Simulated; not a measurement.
**Every step of a relaxation of Ba2C (1H layer)**

DFT, r2SCAN, PAW with the program's default frozen-core files, scalar-relativistic; a Γ-centred 12×12×1 k mesh, Fermi–Dirac smearing of 0.02 eV, no spin polarisation. The run relaxes the plane's vectors and the atoms.

Command: `dft run input.yaml --threads 2 --pin off --max-ram 4096MiB --backend cpu --events-out ev --progress --plain --runs-dir out` It took 2.1 min on 2 threads of Arm Neoverse V2, on a shared host, peak memory 1.5 GiB.

```yaml
crystal:
  lattice:
    - [3.783, 0.0, 0.0]
    - [-1.8915, 3.2761741025, 0.0]
    - [0.0, 0.0, 22.0]
  atoms:
    - { symbol: C, position: [0.0, 0.0, 0.5] }
    - { symbol: Ba, position: [0.3333333333, 0.6666666667, 0.5846545455] }
    - { symbol: Ba, position: [0.3333333333, 0.6666666667, 0.4153454545] }
  periodic: [true, true, false]
kpoints:
  mp_grid: { grid: [12, 12, 1] }
scf:
  occupations: { method: fermi_dirac, width: 0.02 }
hamiltonian:
  xc: r2scan
  pseudopotentials: { kind: paw }
output:
  forces: true
  stress: true
  write_density: true
  write_potential: true
  elf: true
  volumetric_format: npy
relax:
  f_tol: 0.01
  max_steps: 60
  cell: {}
```

The program lengthens the vector along the normal, which doesn't repeat.

Each step lists its free energy a cell above the last geometry, the cell vectors (Å), and Cartesian positions (Å) with forces (eV/Å).

The first step:

```
step 1  dF = 800.90 meV
  cell 3.7830 0.0000 0.0000  -1.8915 3.2762 0.0000  0.0000 0.0000 31.2496
  C 0.0000 0.0000 11.0000   0.0000 0.0000 0.0000
  Ba 0.0000 2.1841 12.8624   0.0000 0.0000 -1.7446
  Ba 0.0000 2.1841 9.1376   0.0000 0.0000 1.7446
```

Spin–orbit coupling is left out, which matters for the heavy atoms. The PAW files were made under PBE.

Q: Where does the relaxation end, and by which steps?

A: After 6 geometries, with a shortest distance of 2.803 Å. The further steps:
```
step 2  dF = 232.35 meV
  cell 3.8077 0.0000 0.0000  -1.9039 3.2976 0.0000  0.0000 0.0000 31.2496
  C 0.0000 0.0000 11.0000   0.0000 0.0000 0.0000
  Ba 0.0000 2.1984 12.6665   0.0000 0.0000 -0.8161
  Ba 0.0000 2.1984 9.3335   0.0000 0.0000 0.8161
step 3  dF = 128.52 meV
  cell 3.9518 0.0000 0.0000  -1.9759 3.4223 0.0000  0.0000 0.0000 31.2496
  C 0.0000 0.0000 11.0000   0.0000 0.0000 0.0000
  Ba 0.0000 2.2815 12.4754   0.0000 0.0000 1.3114
  Ba 0.0000 2.2815 9.5246   0.0000 0.0000 -1.3114
step 4  dF = 4.93 meV
  cell 4.0227 0.0000 0.0000  -2.0113 3.4837 0.0000  0.0000 0.0000 31.2496
  C 0.0000 0.0000 11.0000   0.0000 0.0000 0.0000
  Ba 0.0000 2.3225 12.5870   0.0000 0.0000 -0.2220
  Ba 0.0000 2.3225 9.4130   0.0000 0.0000 0.2220
step 5  dF = 0.30 meV
  cell 4.0260 0.0000 0.0000  -2.0130 3.4866 0.0000  0.0000 0.0000 31.2496
  C 0.0000 0.0000 11.0000   0.0000 0.0000 0.0000
  Ba 0.0000 2.3244 12.5705   0.0000 0.0000 -0.0563
  Ba 0.0000 2.3244 9.4295   0.0000 0.0000 0.0563
step 6  dF = 0.00 meV
  cell 4.0268 0.0000 0.0000  -2.0134 3.4873 0.0000  0.0000 0.0000 31.2496
  C 0.0000 0.0000 11.0000   0.0000 0.0000 0.0000
  Ba 0.0000 2.3248 12.5653   0.0000 0.0000 0.0003
  Ba 0.0000 2.3248 9.4347   0.0000 0.0000 -0.0003
step 7  dF = -0.56 meV  (same geometry on a basis chosen anew; earlier energies don't compare to the last digit)
  cell 4.0268 0.0000 0.0000  -2.0134 3.4873 0.0000  0.0000 0.0000 31.2496
  C 0.0000 0.0000 11.0000   0.0000 0.0000 0.0000
  Ba 0.0000 2.3248 12.5653   0.0000 0.0000 0.0000
  Ba 0.0000 2.3248 9.4347   0.0000 0.0000 0.0000
```
